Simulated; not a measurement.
BeSe: relaxed-ion elastic tensor

The calculation used DFT PBE, scalar-relativistic, plane waves, PAW. Plane waves to 420 eV; Γ-centred k mesh 8×8×8; fixed occupations. No spin polarisation.

Relaxed structure:
```xyz
2
Lattice="0.0000 2.5890 2.5890 2.5890 0.0000 2.5890 2.5890 2.5890 0.0000" Properties=species:S:1:pos:R:3 pbc="T T T"
Be    1.2945    1.2945    1.2945
Se    2.5890    2.5890    2.5890
```

The cell has the zinc blende type, in a space group that the Crystallography Open Database lists for this formula; it was reached from a generator's guess.

(1) Give the relaxed-ion elastic constants (GPa, Voigt order xx yy zz yz xz xy, on the Cartesian axes of the cell above).

(2) Is the crystal stable against homogeneous strain?

(3) And the moduli of a polycrystal (Hill averages)?

## Answers

(1)
C11 = 127.4, C12 = 49.0, C13 = 49.0, C22 = 127.4, C23 = 49.0, C33 = 127.4, C44 = 66.0, C55 = 66.0, C66 = 66.0 GPa; the others vanish.

(2) Yes: the least eigenvalue of the tensor is 66.0 GPa.

(3) B = 75 GPa, G = 54 GPa, E = 130 GPa, ν = 0.21.

Timing: the PBE elastic-constant run behind this (2 atoms in its input) took 24 s (wall time) on one thread of AMD EPYC 9R45 (Zen 5), with a peak memory of 0.44 GiB. The host was shared, and the program was a development build.
